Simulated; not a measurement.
Method: DFT PBE, scalar-relativistic, plane waves, PAW. All cells share a 420 eV cutoff and Γ-centred k meshes spaced about 0.3 Å⁻¹ or finer (0.25 for metals, 2π included). No spin polarisation.

This relaxed Be3Te2O cell comes from a structure search over trial cells.

```
Be Te O
1.0
     3.07841   -5.39439    0.00000
     3.07841    5.39439    0.00000
    -2.21428    0.00000    3.35978
Be Te O
3 2 1
Direct
  0.33057 0.07824 0.24308
  0.07824 0.33057 0.24308
  0.78360 0.78360 0.09753
  0.65530 0.32356 0.99142
  0.32356 0.65530 0.99142
  0.04868 0.04868 0.15237
```

Q: Is it a true minimum?

A: As far as tested, yes. The phonons at Γ show no imaginary mode. After random moves of the atoms it relaxes back. Other q points weren't tested. The optical modes at Γ run from 91 to 931 cm⁻¹ without the long-range field that lifts LO modes in polar insulators. Be on a site of symmetry 1 has 1 O at 1.59 Å and 3 Te at 2.50–2.55 Å; around Be on a site of symmetry m lie 1 O at 1.52 Å and 2 Te at 2.41 Å; Te is surrounded by 4 Be at 2.41–2.55 Å; O is surrounded by 3 Be at 1.52–1.59 Å.

These runs have no spin–orbit coupling, which can matter for Te.

Wall-clock times, where recorded: PBE cell relaxation (6 atoms), 3.7 min on one thread; PBE phonon run, 12 min on 3 threads. They ran on Intel Xeon at 2.5 GHz (Skylake/Cascade Lake). Each time covers all that its run computed. The hosts were shared, so the times are rough. The program was a development build.
